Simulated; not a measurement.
Computed properties of AlP (4H polytype)

All numbers come from a plane-wave code. The cell comes from a prototype generator: it can be a known phase or a hypothetical one. Spin polarisation is off.

The cell is AlP (4H polytype); cell and atoms were relaxed with r2SCAN. The symmetry is P6_3mc (No. 186, hexagonal); a = 3.870 Å, c = 12.676 Å in the conventional setting, 20.55 Å³ an atom. Around Al lie 4 P at 2.37 Å; around Al lie 4 P at 2.37–2.38 Å; around P lie 4 Al at 2.37 Å; around P lie 4 Al at 2.37–2.38 Å.

```xyz
8
Lattice="3.8701 0.0000 0.0000 -1.9351 3.3516 0.0000 0.0000 0.0000 12.6757" Properties=species:S:1:pos:R:3 pbc="T T T"
Al    0.0000    0.0000    0.0003
Al    0.0000    2.2344    3.1693
Al    0.0000    0.0000    6.3382
Al    1.9351    1.1172    9.5071
P     0.0000    0.0000    2.3724
P     0.0000    2.2344    5.5493
P     0.0000    0.0000    8.7103
P     1.9351    1.1172   11.8871
```

Relaxed lattice by functional, symmetry kept:
```
functional   k mesh  a (Å)   c (Å)  volume (Å³/atom)
       PBE  12×12×2  3.891  12.739             20.88
    r2SCAN  12×12×2  3.870  12.676             20.55
```

Band edges at fixed r2SCAN geometry:
```csv
level,k mesh,gap (eV),kind,edges,least direct gap (eV)
r2SCAN,12×12×2,2.23,indirect,Γ → Γ–M (0.94),3.06
HSE06,6×6×2,2.60,indirect,Γ → Γ–M (0.94),3.42
PBE0,6×6×2,3.28,indirect,Γ → Γ–M (0.94),4.10
```
Wave cutoffs: 420 eV, 500 eV (r2SCAN).
Points off the special ones are mesh points or PBE's searched band edges, reused at the other levels. PBE's own run along the path (1.89 eV) came before the search for the edges and missed one, so it isn't listed.

With HSE06 the valence top lies at Γ and the conduction bottom at Γ–M (0.94 of the way from Γ), 2.60 eV higher; the smallest vertical gap, at Γ, is 3.42 eV.

All these functionals give a gap of the same kind, indirect.

r2SCAN (ground state on 6×6×2): The clamped-ion dielectric constant comes out as 7.32 along x and y, 7.52 along z. Born charges, averaged over directions: Al +2.23 to +2.26, P -2.25 to -2.24 e. The program notes that the ground state's band table doesn't vouch for all the bands that the response reads.

The meshes of the hybrids are coarse, so their gaps aren't converged to the digits shown.

Run times: 7 timed runs behind this (inputs of 8 atoms) needed 10 to 55 s of wall time each (median 34 s), on 2 threads of AMD EPYC 7R13 (Zen 3), plus one NVIDIA H100 GPU for 3 of the runs. Among them: PBE band structure, 10 s on 2 threads; r2SCAN single point, 12 s on 2 threads; PBE0 single point, 31 s on one NVIDIA H100 GPU, with 2 threads; r2SCAN relaxation, 34 s on 2 threads; PBE relaxation, 35 s on 2 threads; HSE06 single point, 39 s on one NVIDIA H100 GPU, with 2 threads. Each time covers all that its run computed. The hosts were shared, so the times are rough. The program was a development build.
